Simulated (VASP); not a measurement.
Mn, 1 atom in the cell. It takes space group Pm-3m (No. 221, cubic). The conventional cell has a = 2.303 Å, b = 2.303 Å, c = 2.303 Å, α = 90.00°, β = 90.00°, γ = 90.00°. Around Mn (site symmetry m-3m) lie 6 Mn at 2.30 Å. This isn't the form of Mn at room conditions, which is a 58-atom cubic cell. The cell isn't the ideal one: volume scaled by 1.02.

```yaml
Program: VASP 6.6.1
Task: single point
Functional: PBE
Potentials_or_basis: VASP PAW PBE potentials, release 64 (Mn_pv)
Cutoff: 520 eV
k_mesh: 14 × 14 × 14
Occupations: fermi-dirac, width 0.05 eV
Spin: collinear spin, typed start
Starting_moments: "[4.0] μB"
Dipole_correction: no
Further_INCAR_settings: ALGO = Fast; EDIFF = 1e-07; NBANDS = 16
```

Potentials or basis: VASP PAW PBE potentials, release 64 (Mn_pv).

Run with:

```bash
$ cat potpaw_PBE.64/Mn_pv/POTCAR > POTCAR
$ mpirun -np 1 vasp_std > vasp.out
```

Hardware: 1 thread of Intel(R) Xeon(R) Platinum 8259CL CPU @ 2.50GHz (Skylake/Cascade Lake), on a shared host.

Question: Estimate the wall time of this run.

Answer: Run time: 42 s on 1 thread of Intel(R) Xeon(R) Platinum 8259CL CPU @ 2.50GHz (Skylake/Cascade Lake) (shared host), peak memory 0.14 GiB. Counts: scf iterations 16, k points 120.
